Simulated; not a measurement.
The calculation used DFT PBE, scalar-relativistic, plane waves, PAW. Cutoff 420 eV, Γ-centred meshes of about 0.25 Å⁻¹ or finer for metals and 0.3 Å⁻¹ for insulators (2π included), Gaussian smearing. No spin polarisation.

A search over trial structures of LiZr₄N gave this relaxed cell.

```yaml
crystal:
  lattice:
    - [3.19899, 0.00000, 0.00000]
    - [-1.59949, 2.77041, 0.00000]
    - [0.00000, 0.00000, 13.42290]
  atoms:
    - { symbol: Li, position: [0.00000, 0.00000, 0.00000] }
    - { symbol: Zr, position: [0.66667, 0.33333, 0.40169] }
    - { symbol: Zr, position: [0.33333, 0.66667, 0.59831] }
    - { symbol: Zr, position: [0.66667, 0.33333, 0.79623] }
    - { symbol: Zr, position: [0.33333, 0.66667, 0.20377] }
    - { symbol: N, position: [0.00000, 0.00000, 0.50000] }
```

Question: Is this structure dynamically stable?

Answer: As far as tested, yes. The phonons on a 3×3×1 q mesh of the computed 6-atom cell show no imaginary mode. (Phonon run: 12×12×4 k mesh, Gaussian smearing of 0.10 eV.) After random moves of the atoms it relaxes back. The optical modes at Γ run from 44 to 480 cm⁻¹, and the highest mode on the mesh lies at 493 cm⁻¹. Around Li lie 6 Li at 3.20 Å and 6 Zr at 3.30 Å; around Zr on its first site lie 3 N at 2.27 Å and 12 Zr at 3.20–3.24 Å; around Zr on its second site lie 9 Zr at 3.20–3.24 Å and 3 Li at 3.30 Å; N is surrounded by 6 Zr at 2.27 Å.

Phonons of metals hang on the k mesh and the smearing.

Wall-clock times, where recorded: PBE cell relaxation (6 atoms), 3.1 min on one thread; PBE phonon run, 40 min on 3 threads. They ran on AMD EPYC (Zen 3). Launch command of the longer: `dft run input.yaml --threads 3 --pin off --max-ram 7680MiB --backend cpu --events-out ev --progress --plain --runs-dir out`. This isn't a like-for-like benchmark. The hosts were shared, and the program was a development build.
